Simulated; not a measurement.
TlB: convergence with k mesh

Input of the first run (k mesh 3 × 3 × 3); the others differ in this setting and in those tied to it:

input.yaml

```yaml
crystal:
  lattice:
    - [0.0, 2.91228382, 2.91228382]
    - [2.91228382, 0.0, 2.91228382]
    - [2.91228382, 2.91228382, 0.0]
  atoms:
    - { symbol: Tl, position: [0.75, 0.75, 0.75] }
    - { symbol: B, position: [0.0, 0.0, 0.0] }
hamiltonian:
  xc: pbe
  pseudopotentials: { kind: paw_fr }
magnetization:
  noncollinear: true
  spin_orbit: true
kpoints:
  mp_grid: { grid: [3, 3, 3] }
scf:
  occupations: { method: fermi_dirac, width: 0.05 }
output:
  forces: true
  stress: true
  eigenvalues: true
```

Potentials or basis: built-in PAW.

The run is started by

```sh
$ dft run input.yaml --threads 2 --pin off --max-ram 5632MiB --backend cpu --events-out ev --progress --plain --runs-dir out
```

The cell was built by a generator and needn't be a form met in nature.

Hardware: 2 threads of Arm Neoverse V2, on a shared host.

Problem. The values tried are 3 × 3 × 3, 4 × 4 × 4, 5 × 5 × 5, 6 × 6 × 6, 7 × 7 × 7, 9 × 9 × 9, 11 × 11 × 11, 13 × 13 × 13, loosest first. From which on does the energy stay within 1 meV/atom of the tightest run that finished?

Solution. From 11 × 11 × 11 on.

| k mesh | energy less the tightest run, at zero smearing (meV/atom) | pressure (GPa) | SCF cycles | CPU time (s) | peak memory (GiB) |
| --- | --- | --- | --- | --- | --- |
| 3 × 3 × 3 | -34.95 | -8.16 | 7 | 1.3 | 0.33 |
| 4 × 4 × 4 | -62.16 | -7.11 | 7 | 2 | 0.35 |
| 5 × 5 × 5 | -10.43 | -6.50 | 7 | 2.3 | 0.35 |
| 6 × 6 × 6 | 9.60 | -6.39 | 7 | 3.5 | 0.37 |
| 7 × 7 × 7 | 7.77 | -7.15 | 7 | 4.1 | 0.39 |
| 9 × 9 × 9 | -2.18 | -6.90 | 8 | 7 | 0.42 |
| 11 × 11 × 11 | -0.36 | -6.86 | 7 | 11 | 0.46 |
| 13 × 13 × 13 | 0.00 | -6.94 | 7 | 17 | 0.5 |

Against the tightest run, the pressure stays within 0.1 GPa from 9 × 9 × 9 on. Meshes of other sizes hit other points, so gaps and Fermi surfaces needn't settle smoothly. The tightest run that finished is the yardstick and may itself not be fully converged.
